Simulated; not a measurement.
## ZrO₂ under strain — ⁹¹Zr NMR of the central transition

Cell: a structure deposited in the COD, relaxed with PBE at fixed cell and then changed (z compressed by 1 %, ions relaxed).

```
CELL_PARAMETERS angstrom
0.00000 2.54500 2.51955
2.54500 0.00000 2.51955
2.54500 2.54500 0.00000
ATOMIC_POSITIONS crystal
Zr 0.00000 0.00000 0.00000
O 0.25000 0.25000 0.25000
O 0.75000 0.75000 0.75000
```

Sites (sets of like atoms) are named by element and the number of their first atom in this list.

All values are calculated (DFT, PBE, plane waves and PAW, scalar-relativistic, 420 eV cutoff, Γ-centred 10×10×10 k-points, Fermi–Dirac smearing 0.02 eV), not measured.

⁹¹Zr has I = 5/2 and Q = -176.0 mb (Pyykkö 2018); at 14.1 T its Larmor frequency is ν₀ = 56.0 MHz. Only the quadrupole interaction is simulated: positions count from each site's isotropic chemical shift, and J coupling is left out, as are shift anisotropy and dipolar coupling, which fast spinning averages.

Simulated pattern of one Zr site (fast magic-angle spinning, Gaussian broadening 0.03 kHz):

| offset (kHz) | height |
| --- | --- |
| -1.352 | 0 |
| -1.312 | 1 |
| -1.272 | 4 |
| -1.232 | 4 |
| -1.192 | 4 |
| -1.153 | 4 |
| -1.113 | 5 |
| -1.073 | 5 |
| -1.033 | 5 |
| -0.993 | 5 |
| -0.954 | 5 |
| -0.914 | 5 |
| -0.874 | 5 |
| -0.834 | 24 |
| -0.794 | 76 |
| -0.755 | 47 |
| -0.715 | 38 |
| -0.675 | 34 |
| -0.635 | 32 |
| -0.595 | 31 |
| -0.556 | 30 |
| -0.516 | 30 |
| -0.476 | 30 |
| -0.436 | 32 |
| -0.396 | 33 |
| -0.357 | 36 |
| -0.317 | 39 |
| -0.277 | 46 |
| -0.237 | 62 |
| -0.197 | 100 |
| -0.158 | 14 |
| -0.118 | 0 |

Task: Which |C_Q| and η does the pattern imply?

Result: The pattern spans 1.11 kHz before broadening and its centre of gravity is at -0.520 kHz, which fixes P_Q; the places of the horns and steps fix η. That gives P_Q = 2.20 MHz, |C_Q| = 2.20 MHz and η = 0.00. The sign of C_Q can't be read from the pattern.

An axis of threefold or higher order runs through Zr, so V_zz lies along it and η is zero.

Without spin–orbit coupling (the program notes it for Zr) the gradients can shift by some per cent, and by up to a factor of two, as the program warns. At this changed cell the PBE pressure is 6 GPa.

The relaxation (1 step) took 4 s of wall time (4 s of CPU time) and 0.46 GiB at its peak, on 1 thread of Intel Xeon Platinum 8488C (Sapphire Rapids) (x86_64; 16 cores open to the job, memory cap 3.0 GiB, no GPU), a shared host with a load of 0.2 a core.
